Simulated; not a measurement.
Computed with DFT PBE, scalar-relativistic, plane waves, PAW. All cells share a 420 eV cutoff and Γ-centred k meshes spaced at most about 0.3 Å⁻¹ (about 0.25 or finer for metals, 2π included). No spin polarisation in the final relaxations.

These are static total energies at zero pressure.

Compare these two cells of Rb₂HgN, each relaxed at this level.

A.

```
CELL_PARAMETERS angstrom
3.58875 0.00000 0.00000
0.00000 3.58875 0.00000
0.00000 0.00000 9.58724
ATOMIC_POSITIONS crystal
Rb 0.50000 0.50000 0.67213
Rb 0.50000 0.50000 0.32787
Hg 0.00000 0.00000 0.00000
N 0.00000 0.00000 0.50000
```

B.

```
CELL_PARAMETERS angstrom
5.60650 0.00000 0.00000
0.00000 5.60650 0.00000
0.00000 0.00000 6.06657
ATOMIC_POSITIONS crystal
Rb 0.00000 0.00000 0.00000
Rb 0.50000 0.50000 0.00000
Hg 0.50000 0.50000 0.50000
N 0.00000 0.00000 0.50000
```

Problem. Which is lower in energy, and by how much?

Solution. A is lower, by 0.74 eV/atom. A has space group P4/mmm (No. 123), 30.9 Å³/atom and no gap on its mesh; B has space group P4/mmm (No. 123), 47.7 Å³/atom and no gap. Counting Hg or Rb atoms around N (for each partner element, those within 1.25 times its shortest distance or 1.15 times the sum of covalent radii, where it is the nearest in units of that sum or under 1.3), A has N 8 and B has N 2. The denser one is the lower, and pressure would at first widen the difference. Even the lower one lies +0.61 eV/atom against the reference forms of the elements (uncorrected), so neither is stable at this level. In A, around Rb lie 4 N at 3.03 Å, 1 Rb at 3.30 Å, 4 Rb at 3.59 Å and 4 Hg at 4.04 Å; Hg is surrounded by 4 Hg at 3.59 Å and 8 Rb at 4.04 Å; N is surrounded by 8 Rb at 3.03 Å and 4 N at 3.59 Å. In B, Rb on its first site has 2 N at 3.03 Å and 4 Rb at 3.96 Å; Hg is surrounded by 2 Rb at 3.03 Å; N has 2 Rb at 3.03 Å; 1 more site not described. Both come from invented guesses. A third cell relaxed alike, in Amm2, lies 184 meV/atom below the lower of the two.

Spin–orbit coupling, which can matter for Hg, is left out. In P4/mmm at 30.9 Å³/atom, P4/mmm at 47.7 Å³/atom an odd number of electrons in the primitive cell allows no gap without spin; a larger cell or a magnetic state could open one. A magnetic state wasn't ruled out in cells without spin, among them P4/mmm at 30.9 Å³/atom, P4/mmm at 47.7 Å³/atom. Cells relaxed within their symmetry can be saddle points.

Time and hardware: 3 of the runs behind this (PBE cell relaxation; inputs of 4 atoms) took 90 s to 16 min of wall time each, on one thread of Arm Neoverse V1. Launch command: `dft run input.yaml --threads 1 --pin off --max-ram 2560MiB --backend cpu --events-out ev --progress --plain --runs-dir out`. The hosts were shared, and the program was a development build.
